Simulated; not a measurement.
A free-standing honeycomb monolayer of CaSe was relaxed with 4 functionals, cell and atoms free, the symmetry of the start kept (meshes: PBE 6×6×1, r2SCAN 6×6×1, PBEsol 6×6×1, LDA 6×6×1). The calculation is spin-unpolarised, and the structure need not be a phase that has been made.

The PBEsol result:
```xyz
2
Lattice="4.7240 0.0000 0.0000 -2.3620 4.0911 0.0000 0.0000 0.0000 24.6000" Properties=species:S:1:pos:R:3 pbc="T T F"
Ca    0.0000    2.7274    8.2000
Se    2.3620    1.3637    8.2000
```
The sheet repeats along a and b alone.

In-plane lattice: a = 4.724 Å, b = 4.724 Å, γ = 120.0°; thickness between the outer nuclei 0.00 Å. Ca is surrounded by 3 Se at 2.73 Å; Se is surrounded by 3 Ca at 2.73 Å.

Q: How does the cell change with PBE?

A: a = 4.775 Å; the area differs by +2.2 % from PBEsol's. Ca is surrounded by 3 Se at 2.76 Å; Se is surrounded by 3 Ca at 2.76 Å.

Q: How does the cell change with LDA?

A: a = 4.669 Å; the area differs by -2.3 % from PBEsol's. Ca has 3 Se at 2.70 Å; Se has 3 Ca at 2.70 Å.

Q: Held at the r2SCAN cell, what mean stress do LDA and PBE find, and does its sign point to their own minimum?

A: Yes. LDA -1.00 N/m, and its relaxed area is -4.1 % from r2SCAN's; PBE +0.09 N/m, and its relaxed area is +0.4 % from r2SCAN's. Compression counts positive, so a positive stress asks for a larger cell.

Time and hardware: 6 timed runs behind this (inputs of 2 atoms) took 3.1 to 21 s of wall time each (median 9.1 s), on 2 threads of AMD EPYC 7R13 (Zen 3), plus one NVIDIA H100 GPU for 4 of the runs. For example: LDA single point, 3.1 s on 2 threads; PBE relaxation, 21 s on one NVIDIA H100 GPU, with 2 threads. The times give a sense of scale, and aren't a controlled comparison. The hosts were shared, and the program was a development build.
